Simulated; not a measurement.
Molecular dynamics on a 2×2×3 supercell (24 atoms) of CdO (CsCl type), relaxed with r2SCAN. Forces come from PBE: Langevin thermostat and barostat (NPT), 1000 K, steps of 1.5 fs. Classical nuclei, no spin polarisation; a few dozen steps show the first response, not equilibrium. The structure comes from a prototype and may be hypothetical.

```yaml
crystal:
  lattice:
    - [5.7771477531, 0.0, 0.0]
    - [0.0, 5.7771477531, 0.0]
    - [0.0, 0.0, 8.6657216297]
  atoms:
    - { symbol: Cd, position: [0.0, 0.0, 0.0] }
    - { symbol: O, position: [0.25, 0.25, 0.1666666667] }
    - { symbol: Cd, position: [0.0, 0.0, 0.3333333333] }
    - { symbol: O, position: [0.25, 0.25, 0.5] }
    - { symbol: Cd, position: [0.0, 0.0, 0.6666666667] }
    - { symbol: O, position: [0.25, 0.25, 0.8333333333] }
    - { symbol: Cd, position: [0.0, 0.5, 0.0] }
    - { symbol: O, position: [0.25, 0.75, 0.1666666667] }
    - { symbol: Cd, position: [0.0, 0.5, 0.3333333333] }
    - { symbol: O, position: [0.25, 0.75, 0.5] }
    - { symbol: Cd, position: [0.0, 0.5, 0.6666666667] }
    - { symbol: O, position: [0.25, 0.75, 0.8333333333] }
    - { symbol: Cd, position: [0.5, 0.0, 0.0] }
    - { symbol: O, position: [0.75, 0.25, 0.1666666667] }
    - { symbol: Cd, position: [0.5, 0.0, 0.3333333333] }
    - { symbol: O, position: [0.75, 0.25, 0.5] }
    - { symbol: Cd, position: [0.5, 0.0, 0.6666666667] }
    - { symbol: O, position: [0.75, 0.25, 0.8333333333] }
    - { symbol: Cd, position: [0.5, 0.5, 0.0] }
    - { symbol: O, position: [0.75, 0.75, 0.1666666667] }
    - { symbol: Cd, position: [0.5, 0.5, 0.3333333333] }
    - { symbol: O, position: [0.75, 0.75, 0.5] }
    - { symbol: Cd, position: [0.5, 0.5, 0.6666666667] }
    - { symbol: O, position: [0.75, 0.75, 0.8333333333] }
kpoints:
  mp_grid: { grid: [2, 2, 2] }
hamiltonian:
  xc: pbe
scf:
  occupations: { method: fermi_dirac, width: 0.086 }
md:
  ensemble: npt_langevin
  temperature: 1000
  timestep: 1.5
  n_steps: 20
  initial_velocities: maxwell_boltzmann
  seed: 6834
```

Run as `dft run input.yaml --threads 4 --pin off --max-ram 3686MiB --backend cpu --events-out ev --progress --plain --runs-dir out`. It took 3.5 min on 4 threads of Arm Neoverse N1 (shared host), load about 0.8 per core; peak host memory 1.6 GiB.

```
step  t (fs)  T (K)  free energy F from step 0 (meV/atom)  kinetic energy (meV/atom)  pressure (GPa)  volume (Å³/atom)  largest force (eV/Å)
   0       0    958                                   0.0                      123.9            7.78             12.05                  0.00
   1     1.5    952                                   0.4                      123.0            7.78             12.05                  0.18
   2       3    944                                   1.8                      122.1            7.84             12.05                  0.37
   3     4.5    896                                   3.9                      115.8            7.87             12.06                  0.57
   4       6    892                                   6.5                      115.2            7.91             12.06                  0.76
   5     7.5    876                                   9.6                      113.2            7.95             12.07                  0.93
   6       9    878                                  13.3                      113.5            8.00             12.09                  1.10
   7    10.5    811                                  16.9                      104.8            7.95             12.10                  1.24
   8      12    748                                  20.2                       96.7            7.86             12.12                  1.35
   9    13.5    756                                  23.2                       97.7            7.83             12.14                  1.43
  10      15    792                                  26.1                      102.3            7.82             12.17                  1.49
  11    16.5    721                                  28.4                       93.2            7.63             12.20                  1.52
  12      18    659                                  29.9                       85.2            7.39             12.23                  1.52
  13    19.5    625                                  30.7                       80.8            7.09             12.27                  1.53
  14      21    611                                  30.6                       78.9            6.71             12.31                  1.56
  15    22.5    607                                  29.8                       78.5            6.29             12.36                  1.59
  16      24    632                                  28.2                       81.6            5.85             12.42                  1.62
  17    25.5    686                                  25.3                       88.6            5.38             12.47                  1.62
  18      27    697                                  21.5                       90.1            4.84             12.53                  1.59
  19    28.5    775                                  17.3                      100.2            4.38             12.59                  1.52
  20      30    770                                  13.3                       99.6            3.87             12.65                  1.45
```

The temperature starts at 958 K, is lowest at step 15 (607 K, 22.5 fs) and ends at 770 K. The thermostat hasn't had time to restore it. The atoms start on their lattice sites with kinetic energy alone, so much of it first passes into potential energy.

Positions (Å) and forces (eV/Å) at step 20:
```
cell (Å): 5.871 0.000 0.000; 0.000 5.871 0.000; 0.000 0.000 8.807
Cd  -0.008  -0.037  -0.009    -0.042   0.380   0.128
O    1.312   1.438   1.464    -0.939  -0.555  -0.190
Cd   0.180  -0.045   2.902    -0.996   0.823   0.430
O    1.608   1.406   4.380     1.323  -0.500   0.310
Cd  -0.132   0.026   5.950     0.389   0.018  -0.369
O    1.581   1.589   7.356    -0.190  -0.538  -0.268
Cd   0.051   2.947  -0.198     0.194  -0.132   0.654
O    1.488   4.247   1.466     0.172   0.185   0.039
Cd   0.005   3.059   2.883    -0.094  -0.697  -0.462
O    1.394   4.285   4.452     0.315   0.144  -0.269
Cd   0.005   2.947   5.801    -0.486  -0.032  -0.363
O    1.494   4.413   7.341    -0.705   0.623   0.016
Cd   2.908  -0.063   0.136    -0.210   0.346  -0.858
O    4.076   1.464   1.437    -0.186   0.909   0.262
Cd   2.898  -0.027   2.921     1.087   0.828   0.420
O    4.797   1.571   4.163    -0.425  -0.146   0.525
Cd   2.914  -0.001   5.835    -0.567  -0.502   0.295
O    4.465   1.536   7.497     0.589  -0.332  -0.945
Cd   2.995   2.920  -0.073    -0.008  -0.164   0.438
O    4.450   4.645   1.418     0.376  -0.714   0.732
Cd   2.943   3.043   2.847     0.174  -0.898   0.382
O    4.424   4.471   4.545    -0.665   0.258  -0.132
Cd   2.835   2.855   5.918     0.544   0.553  -0.648
O    4.272   4.449   7.387     0.348   0.145  -0.130
```
